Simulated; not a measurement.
Level of theory: DFT PBE, scalar-relativistic, plane waves, PAW. Settings: cutoff 420 eV, Γ-centred meshes spaced at most about 0.3 Å⁻¹, and about 0.25 Å⁻¹ or finer for metals (2π included), Gaussian smearing. No spin polarisation in the final relaxations.

Temperature and zero-point effects are left out.

Two forms of In₂GaN₃ were relaxed alike.

A.

```cif
data_structure
_symmetry_space_group_name_H-M 'I-4m2'
_symmetry_Int_Tables_number 119
_cell_length_a 3.4389
_cell_length_b 3.4389
_cell_length_c 14.7486
_cell_angle_alpha 90.000
_cell_angle_beta 90.000
_cell_angle_gamma 90.000
_cell_volume 174.42
loop_
_atom_site_label
_atom_site_type_symbol
_atom_site_symmetry_multiplicity
_atom_site_Wyckoff_symbol
_atom_site_fract_x
_atom_site_fract_y
_atom_site_fract_z
_atom_site_occupancy
In1 In 4 e 0.50000 0.50000 0.16068 1
Ga1 Ga 2 a 0.00000 0.00000 0.00000 1
N1 N 2 c 0.00000 0.50000 0.25000 1
N2 N 4 f 0.50000 0.00000 0.42924 1
```

B.

```cif
data_structure
_symmetry_space_group_name_H-M 'P6_3mc'
_symmetry_Int_Tables_number 186
_cell_length_a 3.4592
_cell_length_b 3.4592
_cell_length_c 16.9336
_cell_angle_alpha 90.000
_cell_angle_beta 90.000
_cell_angle_gamma 120.000
_cell_volume 175.48
loop_
_atom_site_label
_atom_site_type_symbol
_atom_site_symmetry_multiplicity
_atom_site_Wyckoff_symbol
_atom_site_fract_x
_atom_site_fract_y
_atom_site_fract_z
_atom_site_occupancy
In1 In 2 b 0.66667 0.33333 0.50481 1
In2 In 2 b 0.66667 0.33333 0.82963 1
Ga1 Ga 2 b 0.66667 0.33333 0.16876 1
N1 N 2 b 0.66667 0.33333 0.28393 1
N2 N 2 b 0.66667 0.33333 0.63479 1
N3 N 2 b 0.66667 0.33333 0.95808 1
```

Task: Which form is favoured at zero pressure, and by what margin per atom?

Result: A is lower, by 15 meV/atom. A has In and Ga ordered on zinc blende sites, space group I-4m2 (No. 119), 14.5 Å³/atom and no gap on its mesh; B has In and Ga ordered on wurtzite sites, space group P6_3mc (No. 186), 14.6 Å³/atom and no gap. In A, In has 4 N at 2.17 Å; around Ga lie 4 N at 2.01 Å; around N on a site of symmetry -4m2 lie 4 In at 2.17 Å; 1 more site not described. In B, In on its first site is surrounded by 4 N at 2.15–2.20 Å; Ga is surrounded by 1 N at 1.95 Å and 3 N at 2.08 Å; around N on its first site lie 1 Ga at 1.95 Å and 3 In at 2.14 Å; 3 more sites not described. Both come from invented guesses.

The zero gap of I-4m2, P6_3mc may come from the functional, which often closes small gaps. Cells relaxed within their symmetry can be saddle points.

Run times: of two of the runs behind this (PBE cell relaxation; inputs of 6 to 12 atoms), the shorter took 3.8 min of wall time and the longer 4.3 min, on one thread of Arm Neoverse V2. Launch command: `dft run input.yaml --threads 1 --pin off --max-ram 2560MiB --backend cpu --events-out ev --progress --plain --runs-dir out`. The hosts were shared, and the program was a development build.
